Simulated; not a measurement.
Theory: DFT PBE, scalar-relativistic, plane waves, PAW. Settings: cutoff 420 eV, Γ-centred meshes spaced at most about 0.3 Å⁻¹, and about 0.25 Å⁻¹ or finer for metals (2π included), Gaussian smearing. No spin polarisation.

These are static total energies at zero pressure.

Compare these two cells of Ta2B2O, each relaxed at this level.

1.

```yaml
crystal:
  lattice:
    - [1.55313, 0.89670, 6.18381]
    - [-1.55313, 0.89670, 6.18381]
    - [0.00000, -1.79340, 6.18381]
  atoms:
    - { symbol: Ta, position: [0.41899, 0.41899, 0.41899] }
    - { symbol: Ta, position: [0.58101, 0.58101, 0.58101] }
    - { symbol: B, position: [0.16442, 0.16442, 0.16442] }
    - { symbol: B, position: [0.83559, 0.83559, 0.83559] }
    - { symbol: O, position: [0.00000, 0.00000, 0.00000] }
```

2.

```yaml
crystal:
  lattice:
    - [3.03133, 0.00000, 0.00000]
    - [-0.04519, 5.57610, 0.00000]
    - [-1.37996, -1.69232, 6.10198]
  atoms:
    - { symbol: Ta, position: [0.38162, 0.93146, 0.73716] }
    - { symbol: Ta, position: [0.88489, 0.41384, 0.74361] }
    - { symbol: Ta, position: [0.61838, 0.06854, 0.26284] }
    - { symbol: Ta, position: [0.11511, 0.58616, 0.25639] }
    - { symbol: B, position: [0.99728, 0.83460, 0.99408] }
    - { symbol: B, position: [0.50197, 0.32543, 0.00272] }
    - { symbol: B, position: [0.00272, 0.16540, 0.00592] }
    - { symbol: B, position: [0.49803, 0.67457, 0.99728] }
    - { symbol: O, position: [0.78167, 0.67918, 0.54353] }
    - { symbol: O, position: [0.21833, 0.32082, 0.45648] }
```

Problem. Which would you expect to be lower, and how large is the difference?

Solution. Cell 2 is lower, by 61 meV/atom. Cell 1 has space group R-3m (No. 166), 10.3 Å³/atom and no gap on its mesh; cell 2 has space group P-1 (No. 2), 10.3 Å³/atom and no gap. Counting B or Ta atoms around O (for each partner element, those within 1.25 times its shortest distance or 1.15 times the sum of covalent radii, where it is the nearest in units of that sum or under 1.3), cell 1 has O 6 and cell 2 has O 5. Cell 1 and cell 2 both hold B–B nets. In cell 1, Ta has 6 B at 2.31–2.37 Å, 3 O at 2.40 Å and 7 Ta at 3.01–3.11 Å; around B lie 3 B at 1.80 Å and 6 Ta at 2.31–2.37 Å; around O lie 6 Ta at 2.40 Å. In cell 2, Ta on its first site has 2 O at 2.19–2.22 Å, 6 B at 2.38–2.45 Å, 7 Ta at 3.03–3.26 Å and 1 O at 3.15 Å; B on its first site is surrounded by 3 B at 1.76–1.83 Å and 6 Ta at 2.38–2.46 Å; O has 4 Ta at 2.19–2.25 Å, 1 Ta at 2.39 Å and 2 O at 2.42–2.49 Å; 2 more sites not described. Origin: cell 1, invented; cell 2, invented, then shaken at random and relaxed again. The lowest form computed isn't among them: it has space group P2/m (No. 10), 10.8 Å³/atom and lies 53 meV/atom below the best shown.

Spin–orbit coupling, which can matter for Ta, is left out. Cells relaxed within their symmetry can be saddle points. Some structure types and database cells were kept out of the candidates from the start, so a known form may be missing.
